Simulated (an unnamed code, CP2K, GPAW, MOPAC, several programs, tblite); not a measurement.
## What each method gives for In3GaP4 (ordering on zincblende)

In3GaP4 as one 8-atom ordering (I-42m) on the zincblende lattice, relaxed with r2SCAN in the unnamed code, was computed with several methods. The symmetry is I-42m (No. 121, tetragonal); a = 5.794 Å, c = 11.568 Å in the conventional setting, 24.27 Å³ an atom. Around Ga lie 4 P at 2.38 Å; around P lie 1 Ga at 2.38 Å and 3 In at 2.55–2.57 Å; around In lie 4 P at 2.55 Å; around In lie 4 P at 2.57 Å. Computed, not measured; no magnetism was allowed, and whether the structure is a known phase isn't checked.

```cif
data_structure
_symmetry_space_group_name_H-M 'I-42m'
_symmetry_Int_Tables_number 121
_cell_length_a 5.7937
_cell_length_b 5.7937
_cell_length_c 11.5681
_cell_angle_alpha 90.000
_cell_angle_beta 90.000
_cell_angle_gamma 90.000
_cell_volume 388.30
loop_
_atom_site_label
_atom_site_type_symbol
_atom_site_symmetry_multiplicity
_atom_site_Wyckoff_symbol
_atom_site_fract_x
_atom_site_fract_y
_atom_site_fract_z
_atom_site_occupancy
Ga1 Ga 2 a 0.00000 0.00000 0.00000 1
P1 P 8 i 0.23633 0.23633 0.11956 1
In1 In 4 d 0.00000 0.50000 0.25000 1
In2 In 2 b 0.50000 0.50000 0.00000 1
```

Gaps and times are for a single point on this cell; volume and bulk modulus come from each method's own relaxation or energy curve at fixed shape, which is too stiff where a cell has free coordinates or axes. Times are rough, from shared hosts (Arm Neoverse V2), and each method has its own mesh and cell size. A double dagger marks a value from a curve with shape and coordinates held. PM7 (MOPAC) and PM6 (MOPAC): levels, charges or heat of formation failed a check of plausibility, so no values are given. PM6 (MOPAC), PM7 (MOPAC), GFN2-xTB (tblite) treat a cluster of cells at its zone centre, which samples few k points: where these miss a band edge, the gap comes out too large for that reason alone. Gaps from k meshes are read at a limited set of points (mesh, symmetry points, PBE's band edges), so each method's own least gap may be somewhat smaller. xTB and the PM methods were fitted mostly to molecules, and can miss a solid's gap by electronvolts. Minimal bases can be far off for gaps. GLLB-SC's gap includes the derivative discontinuity. d marks a direct gap, i an indirect one (no mark: not told apart), a dash a value that wasn't computed or didn't pass its checks.

```
                          method              kind  gap (eV)  own volume (Å³/atom)  bulk modulus (GPa)  atoms computed  processor time
light PBE (260 eV, its own mesh)  light plane-wave    0.84 d                     –                   –               8           4.5 s
                     PM7 (MOPAC)    semi-empirical         –                     –                   –              64               –
               GFN2-xTB (tblite)     tight binding      0.56                     –                   –              64               –
                     PM6 (MOPAC)    semi-empirical         –                     –                   –              64               –
                  PBE/SZV (CP2K)       small basis    1.08 d                26.16‡                 61‡               8               –
                             PBE         semilocal    0.80 d                 24.92                 63‡               8            36 s
                          r2SCAN         semilocal    1.25 d                 24.27                 73‡               8            72 s
                 PBE/DZVP (CP2K)       small basis    0.76 d                25.11‡                 63‡               8               –
                  GLLB-SC (GPAW)   model potential      1.64                     –                   –               8               –
```

Against r2SCAN (1.25 eV) the nearest gap at the points sampled is that of PBE/SZV (CP2K) (-0.18 eV) and the farthest that of GFN2-xTB (tblite) (-0.70 eV). r2SCAN is only a yardstick of convenience: semilocal gaps usually lie below measured ones, which GLLB-SC and hybrids aim to mend.

Volumes against r2SCAN's: PBE +2.7 %.

Runs without a result: GFN1-xTB (tblite) (single point).

Spin-orbit coupling is left out.
